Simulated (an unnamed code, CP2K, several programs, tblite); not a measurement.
Energy against volume for an ordered 8-atom cell of Sr3CaSe4 on the rocksalt lattice (I4/mmm), at fixed shape and fractional coordinates, computed by several methods (PBE and r2SCAN, where shown, with plane waves in the unnamed code); the cell shown is that of r2SCAN. With free coordinates or axes held, a curve is too stiff, and on another method's shape its minimum isn't the method's own volume. It is tetragonal, I4/mmm (No. 139); conventional cell a = 6.201 Å, c = 12.374 Å, 29.74 Å³ an atom. Ca is surrounded by 6 Se at 3.01–3.10 Å; Se is surrounded by 1 Ca at 3.01 Å and 5 Sr at 3.10–3.18 Å; Sr is surrounded by 6 Se at 3.09–3.10 Å; Se is surrounded by 4 Sr at 3.09–3.10 Å and 2 Ca at 3.10 Å; Sr is surrounded by 6 Se at 3.10–3.18 Å. These are computed values for a spin-unpolarised cell that may be hypothetical; none is a measurement. Energies count from each curve's lowest point; fits are third-order Birch-Murnaghan.

```yaml
crystal:
  lattice:
    - [-3.10073, 3.10073, 6.18718]
    - [3.10073, -3.10073, 6.18718]
    - [3.10073, 3.10073, -6.18718]
  atoms:
    - { symbol: Ca, position: [0.00000, 0.00000, 0.00000] }
    - { symbol: Se, position: [0.75701, 0.75701, 0.00000] }
    - { symbol: Sr, position: [0.25000, 0.75000, 0.50000] }
    - { symbol: Se, position: [0.00000, 0.50000, 0.50000] }
    - { symbol: Sr, position: [0.50000, 0.50000, 0.00000] }
    - { symbol: Se, position: [0.24299, 0.24299, 0.00000] }
    - { symbol: Sr, position: [0.75000, 0.25000, 0.50000] }
    - { symbol: Se, position: [0.50000, 0.00000, 0.50000] }
```

r2SCAN, on the shape of its own relaxed cell:
```tsv
V (Å³/atom)	E (meV/atom)
27.959	17.18
28.851	4.05
29.743	0.00
30.636	3.70
31.528	14.03
```
V₀ = 29.74 Å³ an atom and B₀ = 46 GPa.

PBE/SZV (CP2K), on the shape of the cell shown:

| V (Å³/atom) | E (meV/atom) |
| --- | --- |
| 26.174 | 292.25 |
| 27.959 | 146.31 |
| 29.743 | 58.69 |
| 31.528 | 13.70 |
| 33.313 | 0.00 |

The lowest point is an end point, so the minimum isn't bracketed.

light PBE (260 eV, its own mesh), on the shape of the cell shown:
```tsv
V (Å³/atom)	E (meV/atom)
27.364	35.16
28.554	15.92
29.743	0.99
30.933	0.00
32.123	8.47
33.313	30.79
```
The points scatter about a smooth fit, as a low cutoff and a light mesh can make them, so no fit is quoted.

GFN2-xTB (tblite), on the shape of the cell shown, as a cluster of 64 atoms at the zone centre:
```tsv
V (Å³/atom)	E (meV/atom)
26.174	91.97
27.959	48.39
29.743	27.03
31.528	8.42
33.313	0.00
```
The lowest point is an end point, so the minimum isn't bracketed.

Task: PBE, on the shape of its own relaxed cell, gives

| V (Å³/atom) | E (meV/atom) |
| --- | --- |
| 28.253 | 16.01 |
| 29.155 | 3.78 |
| 30.057 | 0.00 |
| 30.959 | 3.43 |
| 31.860 | 13.02 |

What equilibrium volume and bulk modulus follow?

Result: V₀ = 30.06 Å³ an atom and B₀ = 43 GPa.

Wall times, where recorded: PBE single point in the unnamed code (11 runs, 8 atoms), 1.2 to 15 s each on 2 threads; r2SCAN single point in the unnamed code (5 runs, 8 atoms), 32 to 36 s each on 2 threads. They ran on Arm Neoverse V1. The times give a sense of scale, and aren't a controlled comparison. The hosts were shared, and the unnamed code was a development build.
